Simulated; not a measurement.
A generator proposed this cell of CdS.

```
CELL_PARAMETERS angstrom
4.85540 0.00000 0.00000
0.00000 4.85540 0.00000
0.00000 0.00000 4.85540
ATOMIC_POSITIONS crystal
Cd 0.00000 0.50000 0.00000
Cd 0.00000 0.00000 0.50000
Cd 0.50000 0.00000 0.00000
S 0.50000 0.00000 0.50000
S 0.50000 0.50000 0.00000
S 0.00000 0.50000 0.50000
```

These are results of DFT PBE, scalar-relativistic, plane waves, PAW, not measurements. Settings: cutoff 420 eV, Γ-centred mesh 4×4×4 on the computed 6-atom cell, Gaussian smearing of 0.10 eV; no spin polarisation.

Formation energies are uncorrected and refer to the elements' standard structures at the same level.

**Question.** What does a single point on this coarse mesh give?

**Answer.** The pressure is 21.2 GPa (it wants to expand), the largest force is 0.00 eV/Å (symmetry fixes the atoms), and the energy is +0.28 eV/atom against the elements. The shortest distance is 2.43 Å.

**Question.** Is it a good guess?

**Answer.** A rough one: relaxing gains about 0.27 eV/atom (the start's value is from the coarse mesh, so the gain is rough) in 9 ionic steps and ends at 0.00 eV/atom on the finer mesh. The symmetry stays Pm-3m (No. 221). The volume per atom grows by 28.2 %, from 19.1 to 24.5 Å³. The shortest distance goes from 2.43 Å (Cd–S) to 2.64 Å (Cd–S). Conventional cell: a = 5.275 Å. Cd has 4 S at 2.64 Å; S has 4 Cd at 2.64 Å.

The last run used an 8×8×8 mesh for its 6-atom cell and Gaussian smearing of 0.10 eV. For metals, differences of a few meV/atom aren't resolved. The cell is a metal run without spin; a magnetic state may lie lower. The reference form of S is held partly by dispersion forces, which this level lacks. The relaxation can't lower the symmetry of the start, and the grade says only how near the guess is to its own end. A structure relaxed within its symmetry needn't be a true minimum. Another cell of CdS relaxed alike, in I4mm, lies 0.53 eV/atom lower, so this cell isn't the stable form at this level.

Wall-clock times, where recorded: PBE single point (6 atoms), 1.7 s; PBE cell relaxation (3 runs, 2 to 6 atoms), 9.5 to 26 s each. They ran on one thread of Intel Xeon Gold 6455B (Sapphire Rapids). Launch command: `dft run input.yaml --threads 1 --pin off --max-ram 2048MiB --backend cpu --events-out ev --progress --plain --runs-dir out`. The times give a sense of scale, and aren't a controlled comparison. The hosts were shared, and the program was a development build.
